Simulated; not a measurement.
LuN (zincblende structure)

Method: PBE, scalar-relativistic; no spin polarisation; PAW, 420 eV, 4×4×4 k-mesh, Gaussian smearing of 0.05 eV; PAW files: the program's generated set soft_2.

```xyz
16
Lattice="0.0000 5.1341 5.1341 5.1341 0.0000 5.1341 5.1341 5.1341 0.0000" Properties=species:S:1:pos:R:3 pbc="T T T"
Lu    0.0000    0.0000    0.0000
N     1.2835    1.2835    1.2835
Lu    2.5671    2.5671    0.0000
N     3.8506    3.8506    1.2835
Lu    2.5671    0.0000    2.5671
N     3.8506    1.2835    3.8506
Lu    5.1341    2.5671    2.5671
N     6.4177    3.8506    3.8506
Lu    0.0000    2.5671    2.5671
N     1.2835    3.8506    3.8506
Lu    2.5671    5.1341    2.5671
N     3.8506    6.4177    3.8506
Lu    2.5671    2.5671    5.1341
N     3.8506    3.8506    6.4177
Lu    5.1341    5.1341    5.1341
N     6.4177    6.4177    6.4177
```

The start was a prototype's sites filled with these elements. The Crystallography Open Database lists the compound in space group Fm-3m (rock salt), so this is a trial structure.

The cell above (space group F-43m at a tolerance of 0.05 Å) comes from a relaxation within its symmetry on a finer mesh. All atoms were then moved at random (spread 0.05 Å) and the cell was relaxed without symmetry.

Problem. Is the structure a local minimum under this test?

Solution. It returns: the energy ends within 0.1 meV/atom of the undisturbed cell and space group F-43m is found again (tolerance 0.05 Å). The test covers only distortions that fit this cell.

No spin–orbit coupling, a notable omission for heavy elements.

Wall times with 16 atoms in the input, where recorded: PBE single point, 19 s; PBE cell relaxation, 11 min. They ran on 2 threads of Arm Neoverse V2. Launch command: `dft run input.yaml --threads 2 --pin off --max-ram 2662MiB --backend cpu --events-out ev --progress --plain --runs-dir out`. The times give a sense of scale, and aren't a controlled comparison. The hosts were shared with other jobs. The program was a development build.
